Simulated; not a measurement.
All numbers below come from DFT PBE, scalar-relativistic, plane waves, PAW. Settings: cutoff 420 eV, Γ-centred meshes spaced at most about 0.3 Å⁻¹ (2π included), Gaussian smearing. No spin polarisation.

Temperature and zero-point effects are left out.

Compare these two cells of AgSn2SeI3, each relaxed at this level.

A.

```yaml
crystal:
  lattice:
    - [-3.07785, 3.07785, 6.59781]
    - [3.07785, -3.07785, 6.59781]
    - [3.07785, 3.07785, -6.59781]
  atoms:
    - { symbol: Ag, position: [0.06639, 0.06639, 0.00000] }
    - { symbol: Sn, position: [0.35667, 0.85667, 0.50000] }
    - { symbol: Sn, position: [0.85667, 0.35667, 0.50000] }
    - { symbol: Se, position: [0.87006, 0.87006, 0.00000] }
    - { symbol: I, position: [0.63254, 0.13254, 0.50000] }
    - { symbol: I, position: [0.13254, 0.63254, 0.50000] }
    - { symbol: I, position: [0.40056, 0.40056, 0.00000] }
```

B.

```yaml
crystal:
  lattice:
    - [4.47209, 0.00000, 0.00000]
    - [-0.10017, 7.50808, 0.00000]
    - [-1.95313, -0.12569, 8.07139]
  atoms:
    - { symbol: Ag, position: [0.88843, 0.05804, 0.09465] }
    - { symbol: Sn, position: [0.30169, 0.06795, 0.61664] }
    - { symbol: Sn, position: [0.43827, 0.52337, 0.88998] }
    - { symbol: Se, position: [0.79013, 0.24113, 0.82322] }
    - { symbol: I, position: [0.94132, 0.68867, 0.14965] }
    - { symbol: I, position: [0.47814, 0.19471, 0.30614] }
    - { symbol: I, position: [0.66202, 0.72614, 0.61972] }
```

Question: Which form is favoured at zero pressure, and by what margin per atom?

Answer: B is lower, by 49 meV/atom. A has space group I4mm (No. 107), 35.7 Å³/atom and a gap of 0.43 eV on its mesh; B has space group P1 (No. 1), 38.7 Å³/atom and a gap of 1.61 eV. Counting I or Se atoms around Ag and Sn (for each partner element, those within 1.25 times its shortest distance or 1.15 times the sum of covalent radii, where it is the nearest in units of that sum or under 1.3; a plus sign parts groups by distance over the sum of covalent radii), A has Ag 1+4, Sn 6 and B has Ag 4, Sn 3+1. The lower one is the more open, so pressure narrows the difference. Origin: A, invented; B, invented, then shaken at random and relaxed again.

These runs have no spin–orbit coupling, which can matter for I. Kohn–Sham gaps at this level usually fall short of measured ones. The missing spin–orbit coupling can work the other way here. Cells relaxed within their symmetry can be saddle points.
